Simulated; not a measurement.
Theory: DFT PBE, scalar-relativistic, plane waves, PAW. Cutoff 420 eV, Γ-centred meshes of about 0.25 Å⁻¹ or finer for metals and 0.3 Å⁻¹ for insulators (2π included), Gaussian smearing. Collinear spin where magnetic atoms keep a moment.

These are static total energies at zero pressure.

Two forms of Cs2MnS2 were relaxed alike.

A. (ferromagnetic moments up to 3.7 μB)

Space group P-6m2 (No. 187). a = 5.683 Å, b = 5.683 Å, c = 8.653 Å, α = 90.00°, β = 90.00°, γ = 120.00°
```tsv
atom	site	symmetry	x	y	z
Cs	1d	-6m2	0.3333	0.6667	0.5000
Cs	1c	-6m2	0.3333	0.6667	0.0000
Mn	1e	-6m2	0.6667	0.3333	0.0000
S	2i	3m.	0.6667	0.3333	0.7481
```

B. (ferromagnetic moments up to 3.8 μB)

Space group P-6m2 (No. 187). a = 5.831 Å, b = 5.831 Å, c = 12.576 Å, α = 90.00°, β = 90.00°, γ = 120.00°
```
atom  site  symmetry       x       y       z
  Cs    2h       3m. 0.3333  0.6667  0.7250
  Mn    1f      -6m2  0.6667  0.3333  0.5000
   S    2i       3m. 0.6667  0.3333  0.3247
```

**Question.** Which is lower in energy, and by how much?

**Answer.** B is lower, by 99 meV/atom. A has space group P-6m2 (No. 187), 48.4 Å³/atom and a gap of 0.29 eV on its mesh; B has space group P-6m2 (No. 187), 74.1 Å³/atom and a gap of 0.66 eV. Counting S atoms around Cs and Mn (those within 1.25 times the shortest such distance or 1.15 times the sum of covalent radii), A has Cs 6, Mn 2 and B has Cs 3, Mn 2. Both come from trial cells of a structure search, whose lowest cell (I4/mmm, 60.0 Å³/atom) lies 77 meV/atom below the lower of the two. The part of the Crystallography Open Database at hand lists Cs2MnS2 in space group No. 72, which no cell shown has.

Weakly bound directions are ill-defined at this level, which has no dispersion term (P-6m2 at 74.1 Å³/atom), and this can change margins and order among such cells. Kohn–Sham gaps at this level usually fall short of measured ones. No Hubbard U is applied to the 3d shell of Mn. Another magnetic order may lie lower. Small gaps are read on the mesh alone, and bands can cross between its points. Cells relaxed within their symmetry can be saddle points. Some structure types and database cells were kept out of the candidates from the start, so a known form may be missing.

Run times: 3 of the runs behind this (PBE cell relaxation; inputs of 5 atoms) needed 1.7 to 2.9 min of wall time each, on one thread of Arm Neoverse V1. Launch command: `dft run input.yaml --threads 1 --pin off --max-ram 2560MiB --backend cpu --events-out ev --progress --plain --runs-dir out`. The hosts were shared, so the times are rough. The program was a development build.
